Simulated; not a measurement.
Level of theory: DFT PBE, scalar-relativistic, plane waves, PAW. Settings: cutoff 420 eV, Γ-centred meshes spaced at most about 0.3 Å⁻¹, and about 0.25 Å⁻¹ or finer for metals (2π included), Gaussian smearing. No spin polarisation.

All energies are static (0 K, no zero-point motion).

Two forms of Hg2O were relaxed alike.

A.

```
Hg O
1.0
     3.59688   -3.50351    0.00000
     3.59688    3.50351    0.00000
     0.00000    0.00000    6.72378
Hg O
4 2
Direct
  0.00000 0.00000 0.50000
  0.00000 0.00000 0.00000
  0.43897 0.56103 0.25000
  0.56103 0.43897 0.75000
  0.15737 0.84263 0.75000
  0.84263 0.15737 0.25000
```

B.

```
Hg O
1.0
     2.60591   -2.54501    0.00000
     2.60591    2.54501    0.00000
    -1.10227    0.00000    5.08434
Hg O
2 1
Direct
  0.08691 0.28372 0.71495
  0.71628 0.91309 0.28505
  0.56663 0.43337 0.00000
```

Problem. Which is lower in energy, and by how much?

Solution. B is lower, by 14 meV/atom. A has space group Cmcm (No. 63), 28.2 Å³/atom and a gap of 0.89 eV on its mesh; B has space group C2 (No. 5), 22.5 Å³/atom and no gap. Counting O atoms around Hg (those within 1.25 times the shortest such distance or 1.15 times the sum of covalent radii; a plus sign parts nearer from farther groups; the shortest distance is added where it is long for a bond; a slash parts the counts of unlike sites), A has Hg 1 from 2.8 Å/2 and B has Hg 1+1. Both come from invented guesses.

The k mesh leaves some 4 meV/atom of noise in the energy of each metallic cell. Weakly bound directions are ill-defined at this level, which has no dispersion term (Cmcm, C2), and this can change margins and order among such cells. These runs have no spin–orbit coupling, which can matter for Hg. Kohn–Sham gaps at this level usually fall short of measured ones. The missing spin–orbit coupling can work the other way here. Cells relaxed within their symmetry can be saddle points.
